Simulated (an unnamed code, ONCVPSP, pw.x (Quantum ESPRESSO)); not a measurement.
## What a changed setting does to a pw.x run (bcc Sr)

Potential: optimised norm-conserving Vanderbilt (ONCV), ONCVPSP 4.0.1, PBE; core [Ar] 3d10, reference 4s2 4p6 5s2; waves: 4s+5s: rc 2.00 bohr, ncon 5, nbas 9, qcut 3.7 1/bohr, 2 projectors; 4p: rc 1.62 bohr, ncon 3, nbas 7, qcut 8.4 1/bohr, 2 projectors, debl 2.8 Ha; d scattering state at 0.08 Ha: rc 1.82 bohr, ncon 4, nbas 9, qcut 4.5 1/bohr, 1 projector; local part: polynomial inside 1.62 bohr (lpopt 5, dvloc0 -1 Ha); core correction: Teter function, fcfact 5.75, rcfact 1.25. In the d channel the program set the typed energies aside and used 0.050 Ha.

The reference run (k-mesh 10³, cutoffs 130/520 Ry, Fermi–Dirac 0.01 Ry, mixing_beta 0.4, conv_thr 1e-9, no spin) gives -0.01 GPa at 54.586 Å³/atom, where all-electron LAPW gives 0.01 GPa. This run, with its own iteration cap, changes degauss to 0, a wrong or extreme entry chosen on purpose.

```
&control
  calculation='scf', prefix='x', pseudo_dir='./', outdir='./tmp', tstress=.true., disk_io='none'
/
&system
  ibrav=0, nat=1, ntyp=1, ecutwfc=130, ecutrho=520, nbnd=12,
  occupations='smearing', smearing='fd', degauss=0
/
&electrons
  conv_thr=1e-09, mixing_beta=0.4, electron_maxstep=70
/
ATOMIC_SPECIES
Sr 1.0 Sr.UPF
CELL_PARAMETERS angstrom
  -2.38968373 2.38968373 2.38968373
  2.38968373 -2.38968373 2.38968373
  2.38968373 2.38968373 -2.38968373
ATOMIC_POSITIONS crystal
Sr 0.0000 0.0000 0.0000
K_POINTS automatic
10 10 10 0 0 0
```

```bash
pw.x < Sr.scf.in > Sr.scf.out
```

Problem. How does the run end?

Solution. It stops with "set_occupations: smearing requires a value for gaussian broadening (degauss)".

```
Error in routine  set_occupations (1):
      smearing requires a value for gaussian broadening (degauss)
```

The run took about 0.5 s on one core of a shared server CPU.

The version of Quantum ESPRESSO was 7.5.
